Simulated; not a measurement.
An input and the part of its output that reports the observables at the nuclei.

The cell is an entry of the Crystallography Open Database (COD), relaxed with PBE at fixed cell and then changed (volume scaled by 1.02, ions relaxed).

```yaml
crystal:
  lattice:
    - [4.3333244691, -2.5179157146, 0.0]
    - [4.3333244691, 2.5179157146, 0.0]
    - [-3.0375715713, 0.0, 4.6806572242]
  atoms:
    - { symbol: V, position: [0.1610693378, 0.6581840457, 0.9742937557], spin: 2.0 }
    - { symbol: V, position: [0.3418159543, 0.8389306622, 0.5257062443], spin: 2.0 }
    - { symbol: V, position: [0.8389306622, 0.3418159543, 0.0257062443], spin: 2.0 }
    - { symbol: V, position: [0.6581840457, 0.1610693378, 0.4742937557], spin: 2.0 }
    - { symbol: O, position: [0.9256187, 0.7518173698, 0.2471659232] }
    - { symbol: O, position: [0.2481826302, 0.0743813, 0.2528340768] }
    - { symbol: O, position: [0.0743813, 0.2481826302, 0.7528340768] }
    - { symbol: O, position: [0.7518173698, 0.9256187, 0.7471659232] }
    - { symbol: O, position: [0.4278903575, 0.5721096425, 0.75] }
    - { symbol: O, position: [0.5721096425, 0.4278903575, 0.25] }
magnetization:
  spin_polarized: true
kpoints:
  mp_grid: { grid: [9, 9, 8] }
scf:
  occupations: { method: fermi_dirac, width: 0.05 }
hamiltonian:
  xc: pbe
  pseudopotentials: { kind: paw }
output:
  forces: true
  stress: true
  populations: true
  efg:
    quadrupole_moments_barn: { V: -0.052, O: -0.02558 }
    contact_densities: true
relax:
  f_tol: 0.02
  max_steps: 60
```

```sh
dft run input.yaml --threads 4 --pin off --max-ram 8192MiB --backend cpu --events-out ev --progress --plain --runs-dir out
```

The run relaxes the ions first, and the block belongs to the relaxed positions.

Of the output, the block on the nuclei alone is shown; the set-up, the SCF iterations, energies, forces and stress are cut.

```
--- PAW observables at the nuclei: V_zz in 10²¹ V/m², potentials from the cell's mean, atoms counted from 1 ---
  atom   1  V  V_zz =    -1.522839   η = 0.7386   by run symmetry: allowed   C_q = +1.9147 MHz
            electrostatic potential = -2692.211844 V   contact ρ = 66000.866241 e/Å³   contact ρ_s (e/Å³): all electrons -0.809999, valence +1.074433
  atom   2  V  V_zz =    -1.522839   η = 0.7386   by run symmetry: allowed   C_q = +1.9147 MHz
            electrostatic potential = -2692.211844 V   contact ρ = 66000.866241 e/Å³   contact ρ_s (e/Å³): all electrons -0.809999, valence +1.074433
  atom   3  V  V_zz =    -1.522839   η = 0.7386   by run symmetry: allowed   C_q = +1.9147 MHz
            electrostatic potential = -2692.211844 V   contact ρ = 66000.866241 e/Å³   contact ρ_s (e/Å³): all electrons -0.809999, valence +1.074433
  atom   4  V  V_zz =    -1.522839   η = 0.7386   by run symmetry: allowed   C_q = +1.9147 MHz
            electrostatic potential = -2692.211844 V   contact ρ = 66000.866241 e/Å³   contact ρ_s (e/Å³): all electrons -0.809999, valence +1.074433
  atom   5  O  V_zz =    -3.778303   η = 0.2333   by run symmetry: allowed   C_q = +2.3370 MHz
            electrostatic potential = -625.557555 V   contact ρ = 2156.905184 e/Å³   contact ρ_s (e/Å³): all electrons -0.057690, valence -0.080741
  atom   6  O  V_zz =    -3.778303   η = 0.2333   by run symmetry: allowed   C_q = +2.3370 MHz
            electrostatic potential = -625.557555 V   contact ρ = 2156.905184 e/Å³   contact ρ_s (e/Å³): all electrons -0.057690, valence -0.080741
  atom   7  O  V_zz =    -3.778303   η = 0.2333   by run symmetry: allowed   C_q = +2.3370 MHz
            electrostatic potential = -625.557555 V   contact ρ = 2156.905184 e/Å³   contact ρ_s (e/Å³): all electrons -0.057690, valence -0.080741
  atom   8  O  V_zz =    -3.778303   η = 0.2333   by run symmetry: allowed   C_q = +2.3370 MHz
            electrostatic potential = -625.557555 V   contact ρ = 2156.905184 e/Å³   contact ρ_s (e/Å³): all electrons -0.057690, valence -0.080741
  atom   9  O  V_zz =    -4.288712   η = 0.0717   by run symmetry: allowed   C_q = +2.6527 MHz
            electrostatic potential = -625.511240 V   contact ρ = 2156.971666 e/Å³   contact ρ_s (e/Å³): all electrons -0.053169, valence -0.082918
  atom  10  O  V_zz =    -4.288712   η = 0.0717   by run symmetry: allowed   C_q = +2.6527 MHz
            electrostatic potential = -625.511240 V   contact ρ = 2156.971666 e/Å³   contact ρ_s (e/Å³): all electrons -0.053169, valence -0.082918
```

The relaxation (3 steps) took 73 s of wall time (4.6 min of CPU time) and 2 GiB at its peak, on 4 threads of Intel Xeon Platinum 8488C (Sapphire Rapids) (x86_64; 16 cores open to the job, memory cap 8.0 GiB, no GPU), a shared host with a load of 0.3 a core.

Runs of this kind can end above the lowest electronic state. With no gap above 0.1 eV, as in a metal, the gradients converge slowly in k; expect changes of a tenth or more on a denser mesh. Semilocal functionals can leave a metal where correlation in the d or f shell opens a gap in the real compound, and that would change the values at and beside V. At this changed cell the PBE pressure is -9 GPa. Measured V2O3 orders antiferromagnetically, but in this run all moments are parallel, as the start or the cell imposes: fields and spin densities carried over to other atoms belong to this order alone, and gaps, moments and gradients can differ too.
